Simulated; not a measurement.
All numbers below come from DFT PBE, scalar-relativistic, plane waves, PAW. All cells share a 420 eV cutoff and Γ-centred k meshes spaced at most about 0.3 Å⁻¹ (about 0.25 or finer for metals, 2π included). No spin polarisation.

Temperature and zero-point effects are left out.

Two forms of Hf3TiO3 were relaxed alike.

A.

```yaml
crystal:
  lattice:
    - [4.46831, 0.00000, 0.00000]
    - [0.00000, 4.46831, 0.00000]
    - [0.00000, 0.00000, 4.50945]
  atoms:
    - { symbol: Hf, position: [0.00000, 0.50000, 0.50000] }
    - { symbol: Hf, position: [0.50000, 0.50000, 0.00000] }
    - { symbol: Hf, position: [0.50000, 0.00000, 0.50000] }
    - { symbol: Ti, position: [0.00000, 0.00000, 0.00000] }
    - { symbol: O, position: [0.00000, 0.50000, 0.00000] }
    - { symbol: O, position: [0.50000, 0.50000, 0.50000] }
    - { symbol: O, position: [0.50000, 0.00000, 0.00000] }
```

B.

```yaml
crystal:
  lattice:
    - [3.10555, 0.00000, 0.00000]
    - [-1.55277, 2.68948, 0.00000]
    - [0.00000, 0.00000, 10.87653]
  atoms:
    - { symbol: Hf, position: [0.33333, 0.66667, 0.61715] }
    - { symbol: Hf, position: [0.66667, 0.33333, 0.34818] }
    - { symbol: Hf, position: [0.66667, 0.33333, 0.88919] }
    - { symbol: Ti, position: [0.33333, 0.66667, 0.13789] }
    - { symbol: O, position: [0.00000, 0.00000, 0.48568] }
    - { symbol: O, position: [0.00000, 0.00000, 0.01896] }
    - { symbol: O, position: [0.00000, 0.00000, 0.75294] }
```

Question: Which would you expect to be lower, and how large is the difference?

Answer: B is lower, by 62 meV/atom. A has space group P4/mmm (No. 123), 12.9 Å³/atom and no gap on its mesh; B has space group P3m1 (No. 156), 13.0 Å³/atom and a gap of 0.03 eV. Counting O atoms around Hf and Ti (those within 1.25 times the shortest such distance or 1.15 times the sum of covalent radii, 1.27 where that leaves under three; a slash parts the counts of unlike sites), A has Hf 4/6, Ti 4 and B has Hf 3/6, Ti 3. In A, Hf on a site of symmetry mmm has 4 O at 2.23–2.25 Å, 8 Hf at 3.16–3.17 Å and 4 Ti at 3.17 Å; around Ti lie 4 O at 2.23 Å and 12 Hf at 3.16–3.17 Å; O on a site of symmetry mmm has 2 Ti at 2.23 Å and 4 Hf at 2.23–2.25 Å; 2 more sites not described. In B, Hf on its first site is surrounded by 6 O at 2.29–2.32 Å and 6 Hf at 3.11 Å; Ti has 3 O at 2.21 Å, 3 Hf at 2.91 Å, 6 Ti at 3.11 Å and 3 Hf at 3.25 Å; around O on its first site lie 6 Hf at 2.29–2.33 Å; 4 more sites not described. Both come from invented guesses. The lowest form computed isn't among them: it has space group P4mm (No. 99), 13.5 Å³/atom and lies 65 meV/atom below the best shown.

These runs have no spin–orbit coupling, which can matter for Hf. A magnetic state wasn't ruled out in cells without spin, among them P4/mmm, P3m1. Cells relaxed within their symmetry can be saddle points. Some candidate types were left out of the draw beforehand, so a known form may be missing.
